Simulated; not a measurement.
Put BPd₃ in Fm-3m (No. 225): B on 4b; Pd on 8c and 4a.

These are results of DFT PBE, scalar-relativistic, plane waves, PAW, not measurements. Cutoff 420 eV, Γ-centred mesh, Gaussian smearing, no spin polarisation.

Formation energies are uncorrected and refer to the elements' standard structures at the same level.

Q: Predict the relaxed structure.

A:

Space group Fm-3m (No. 225). a = 5.983 Å, b = 5.983 Å, c = 5.983 Å, α = 90.00°, β = 90.00°, γ = 90.00°
```csv
atom,site,symmetry,x,y,z
B,4b,m-3m,0.5000,0.0000,0.0000
Pd,8c,-43m,0.2500,0.2500,0.7500
Pd,4a,m-3m,0.0000,0.0000,0.0000
```

It has the BiF3 (D0_3) type. B has 8 Pd at 2.59 Å and 6 Pd at 2.99 Å; around Pd on a site of symmetry -43m lie 4 B at 2.59 Å, 4 Pd at 2.59 Å and 6 Pd at 2.99 Å; Pd on a site of symmetry m-3m has 8 Pd at 2.59 Å and 6 B at 2.99 Å.

Q: Where does its energy lie, and is it a metal?

A: The energy over the elements is +0.41 eV/atom. The gap on the 14×14×14 mesh of the 4-atom cell is 0 eV (a metal). The separate elements lie lower, so it is unstable against them.

The last run used Gaussian smearing of 0.10 eV. A structure relaxed within its symmetry needn't be a true minimum.

Wall time of the runs with 4 atoms in the input, where recorded: PBE single point (2 runs), 1.3 to 5.2 s each; PBE cell relaxation (2 runs), 11 to 30 s each. They ran on one thread of Intel Xeon at 2.7 GHz. This isn't a like-for-like benchmark. The hosts were shared, so the times are rough. The program was a development build.
